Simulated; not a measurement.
## ⁵⁷Fe Mössbauer parameters in LiFePO₄

Cell: a COD entry, its atoms then relaxed with PBE in this cell.

```yaml
crystal:
  lattice:
    - [10.08600, 0.00000, 0.00000]
    - [0.00000, 5.93900, 0.00000]
    - [0.00000, 0.00000, 4.78700]
  atoms:
    - { symbol: Li, position: [0.00000, 0.00000, 0.00000] }
    - { symbol: Li, position: [0.00000, 0.50000, 0.00000] }
    - { symbol: Li, position: [0.50000, 0.00000, 0.50000] }
    - { symbol: Li, position: [0.50000, 0.50000, 0.50000] }
    - { symbol: Fe, position: [0.27942, 0.75000, 0.02813] }
    - { symbol: Fe, position: [0.72058, 0.25000, 0.97187] }
    - { symbol: Fe, position: [0.22058, 0.25000, 0.52813] }
    - { symbol: Fe, position: [0.77942, 0.75000, 0.47187] }
    - { symbol: P, position: [0.09307, 0.75000, 0.58358] }
    - { symbol: P, position: [0.90693, 0.25000, 0.41642] }
    - { symbol: P, position: [0.40693, 0.25000, 0.08358] }
    - { symbol: P, position: [0.59307, 0.75000, 0.91642] }
    - { symbol: O, position: [0.09222, 0.75000, 0.26291] }
    - { symbol: O, position: [0.90778, 0.25000, 0.73709] }
    - { symbol: O, position: [0.40778, 0.25000, 0.76291] }
    - { symbol: O, position: [0.59222, 0.75000, 0.23709] }
    - { symbol: O, position: [0.45234, 0.75000, 0.78435] }
    - { symbol: O, position: [0.54766, 0.25000, 0.21565] }
    - { symbol: O, position: [0.04766, 0.25000, 0.28435] }
    - { symbol: O, position: [0.95234, 0.75000, 0.71565] }
    - { symbol: O, position: [0.16692, 0.95711, 0.71613] }
    - { symbol: O, position: [0.83308, 0.45711, 0.28387] }
    - { symbol: O, position: [0.33308, 0.04289, 0.21613] }
    - { symbol: O, position: [0.66692, 0.54289, 0.78387] }
    - { symbol: O, position: [0.83308, 0.04289, 0.28387] }
    - { symbol: O, position: [0.16692, 0.54289, 0.71613] }
    - { symbol: O, position: [0.66692, 0.95711, 0.78387] }
    - { symbol: O, position: [0.33308, 0.45711, 0.21613] }
```

Sites (sets of like atoms) are named by element and the number of their first atom in this list.

Level of theory: DFT, PBE, plane waves and PAW, scalar-relativistic, collinear spin, 420 eV cutoff, Γ-centred 3×4×5 k-points, Fermi–Dirac smearing 0.02 eV. Start moments as typed (μB): 0 0 0 0 4 -4 4 -4 0 0 0 0 0 0 0 0 0 0 0 0 0 0 0 0 0 0 0 0 by atom.

Isomer shifts (against α-Fe) follow from the electron density at the nucleus, δ = α(ρ − ρ₀), with α = -0.366 mm s⁻¹ a₀³ and ρ₀ = 14904.00 a₀⁻³ from a line fitted to 10 measured compounds at this level of theory (rms miss 0.11 mm/s). ΔE_Q = ½eQV_zz(1 + η²/3)^½ with Q = 0.160 b for the 14.4 keV state. B_c is the Fermi-contact field along the atom's own moment; orbital and dipolar fields are not included.

(1) Where do the absorption lines lie when the magnetic splitting is averaged out (above the ordering temperature, with the gradients of this state)?

(2) And the six lines of Fe from the contact field alone, leaving the quadrupole term aside?

Results:

(1) Fe (4 atoms a cell): δ = 1.30, |ΔE_Q| = 2.49 mm/s, a doublet at 0.05 and 2.54 mm/s.

(2) With |B_c| = 29.1 T and nuclear moments 0.090604 and -0.15532 μN the lines lie at -3.39, -1.41, 0.56, 2.04, 4.01, 5.98 mm/s, in the ratio 3:2:1:1:2:3 for a powder.

At this cell the principal stresses reach 5 GPa in size with PBE, which can matter for small gradients. Runs of this kind can end above the lowest electronic state. With these PAW files V_zz is typically within 2 to 3 % of all-electron values, but misses above 10 % occur on Fe. With a gap of 0.4 eV on this mesh, the gradients can still move by some per cent as the k-mesh gets denser. The database positions were far from equilibrium, so the relaxed structure may not be the compound's real one. The magnetic order is the one that the run reached from its start moments, not necessarily the measured one; the program found signs of a lower order. Semilocal functionals underestimate the core's spin polarisation, so contact fields of ionic iron come out too small in magnitude.

Timing: the run behind this (28 atoms in its input) needed 67 s (wall time) on 4 threads of Intel Xeon Platinum 8488C (Sapphire Rapids), with a peak memory of 1.8 GiB. Command: `dft run input.yaml --threads 4 --pin off --max-ram 10240MiB --backend cpu --events-out ev --progress --plain --runs-dir out`. The host was shared, and the program was a development build.
